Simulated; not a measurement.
**From the elastic tensor of Fe3Co to moduli and sound speeds**

These are results of an electronic-structure code, DFT PBE, scalar-relativistic, plane waves, PAW, not measurements. Cutoff 420 eV, 20×20×6 k-points (Γ-centred), Gaussian smearing of 0.20 eV. Collinear spin, site moments 2.5, 2.4, 2.5, 1.9 μB.

Space group Cmmm (No. 65), orthorhombic, a = 2.837 Å, b = 4.031 Å, c = 8.055 Å. Fe on a site of symmetry mm2 has 2 Co at 2.45 Å, 6 Fe at 2.46–2.48 Å, 4 Fe at 2.84–2.86 Å and 2 Co at 2.84 Å; around Fe on a site of symmetry mmm lie 8 Fe at 2.46–2.48 Å and 6 Fe at 2.84–2.86 Å; Co has 4 Fe at 2.45 Å, 4 Co at 2.46 Å, 2 Co at 2.84 Å and 4 Fe at 2.84 Å.

The cell was found from a structure generator's guess, not taken from experiment. In a metal, frequencies and elastic constants depend on the k mesh and the smearing, soft modes and shear constants most.

Relaxed-ion constants (GPa, on the Cartesian axes of the calculation):
C11 = 247.2, C12 = 133.8, C13 = 147.4, C22 = 307.5, C23 = 85.4, C33 = 327.8, C44 = 56.0, C55 = 117.9, C66 = 115.5 GPa; the others vanish.

Density 8.165 g/cm³; 4 atoms in 46.06 Å³.

With S = C⁻¹: B_V = (C11+C22+C33+2(C12+C13+C23))/9, G_V = (C11+C22+C33−C12−C13−C23+3(C44+C55+C66))/15, 1/B_R = S11+S22+S33+2(S12+S13+S23), 15/G_R = 4(S11+S22+S33−S12−S13−S23)+3(S44+S55+S66); Hill is their mean. Then v_l = √((B+4G/3)/ρ), v_t = √(G/ρ), v_m = [(2/v_t³+1/v_l³)/3]^(−1/3) and Θ = (ħ/k_B)·v_m·(6π²n/V)^(1/3) for n atoms in the volume V; E = 9BG/(3B+G), ν = (3B−2G)/(2(3B+G)) and A^U = 5G_V/G_R + B_V/B_R − 6.

```
Bulk modulus, Voigt / Reuss / Hill          : 179.5 / 179.1 / 179.3 GPa
Shear modulus, Voigt / Reuss / Hill         : 92.3 / 81.2 / 86.8 GPa
Young's modulus                             : 224 GPa
Poisson ratio                               : 0.292
Pugh ratio B/G                              : 2.07 (over 1.75, the rule of thumb for ductile)
Universal anisotropy index                  : 0.68
Longitudinal and transverse sound speeds    : 6011 and 3260 m/s
Debye temperature from the mean sound speed : 480 K
```

Time and hardware: the PBE elastic-constant run behind this (4 atoms in its input) took 12 min on 4 threads of Intel Xeon 6975P-C (Granite Rapids), with a peak memory of 2.9 GiB. The command was `dft run input.yaml --threads 4 --pin off --max-ram 8192MiB --backend cpu --events-out ev --progress --plain --runs-dir out`. The host was shared, so the time is rough. The program was a development build.
